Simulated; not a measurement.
Wurtzite GaAs, relaxed with r2SCAN in a PAW code. The symmetry is P6_3mc (No. 186, hexagonal); conventional cell a = 3.994 Å, c = 6.585 Å, 22.75 Å³ an atom. Ga has 4 As at 2.45–2.46 Å; As has 4 Ga at 2.45–2.46 Å.

The axes x, y and z are those of this cell:
```
Ga As
1.0
     3.99439    0.00000    0.00000
    -1.99720    3.45925    0.00000
     0.00000    0.00000    6.58457
Ga As
2 2
Direct
  0.33333 0.66667 0.00059
  0.66667 0.33333 0.50059
  0.33333 0.66667 0.37441
  0.66667 0.33333 0.87441
```

Unstrained: PBE gives a direct gap of 0.467 eV at Γ. With r2SCAN the gap is 0.967 eV and direct, at Γ. The HSE06 gap is direct at Γ: 1.354 eV. Meshes: PBE 12×12×4, r2SCAN 12×12×4, HSE06 6×6×4. Strains are changes of length per length, and xy shears are angles. After each strain the atoms were relaxed again with r2SCAN within the symmetry that the strain leaves, so tilts or polar shifts that break it weren't tested; points keep the names that they have in the unstrained zone. These are computed values for a spin-unpolarised cell that may be hypothetical; none is a measurement.

Task: Apply uniaxial +2.5 % along z, other directions held. How far does the gap move, against the unstrained cell?

Result: PBE: the gap goes from 0.467 to 0.196 eV (-0.271 eV); with r2SCAN the top three valence levels at Γ, grouped 2+1 from the top over 191 meV, become 2+1 over 354 meV. r2SCAN: the gap goes from 0.967 to 0.659 eV (-0.308 eV). HSE06: the gap goes from 1.354 to 1.032 eV (-0.322 eV). The r2SCAN energy rises by 6.8 meV an atom.

Task: Estimate what uniaxial -3.0 % along x, other directions held does to the gap.

Result: PBE: the gap goes from 0.467 to 0.497 eV (+0.030 eV); with r2SCAN the top three valence levels at Γ, grouped 2+1 from the top over 191 meV, become 1+1+1 over 445 meV. r2SCAN: the gap goes from 0.967 to 0.999 eV (+0.032 eV). HSE06: the gap goes from 1.354 to 1.396 eV (+0.042 eV). The r2SCAN energy rises by 9.5 meV an atom.

Task: Apply xy shear, engineering strain (angle) +3.0 %. How far does the gap move, against the unstrained cell?

Result: PBE: the gap goes from 0.467 to 0.365 eV (-0.102 eV); with r2SCAN the top three valence levels at Γ, grouped 2+1 from the top over 191 meV, become 1+1+1 over 288 meV. r2SCAN: the gap goes from 0.967 to 0.860 eV (-0.107 eV). HSE06: the gap goes from 1.354 to 1.246 eV (-0.108 eV). The r2SCAN energy rises by 3.1 meV an atom.

Task: Apply isotropic -1.5 % on every length. How far does the gap move, against the unstrained cell?

Result: PBE: the gap goes from 0.467 to 0.811 eV (+0.344 eV); with r2SCAN the top three valence levels at Γ, grouped 2+1 from the top over 191 meV, become 2+1 over 208 meV. r2SCAN: the gap goes from 0.967 to 1.199 eV (+0.232 eV). HSE06: the gap goes from 1.354 to 1.559 eV (+0.205 eV). The r2SCAN energy rises by 11.0 meV an atom.

The runs are scalar-relativistic, without spin-orbit coupling.

The meshes of the hybrids are coarse, so their gaps aren't converged to the digits shown.

The splittings at Γ are without spin-orbit coupling, which regroups them where it is of like size or larger.

Wall times with 4 atoms in the input: PBE single point (5 runs), 4 to 14 s each; r2SCAN single point (5 runs), 9.8 to 41 s each; HSE06 single point (5 runs), 89 s to 2.4 min each. They ran on 4 threads of Arm Neoverse V2. Launch command: `dft run input.yaml --threads 4 --pin off --max-ram 4608MiB --backend cpu --events-out ev --progress --plain --runs-dir out`. The times give a sense of scale, and aren't a controlled comparison. The hosts were shared with other jobs. The program was a development build.
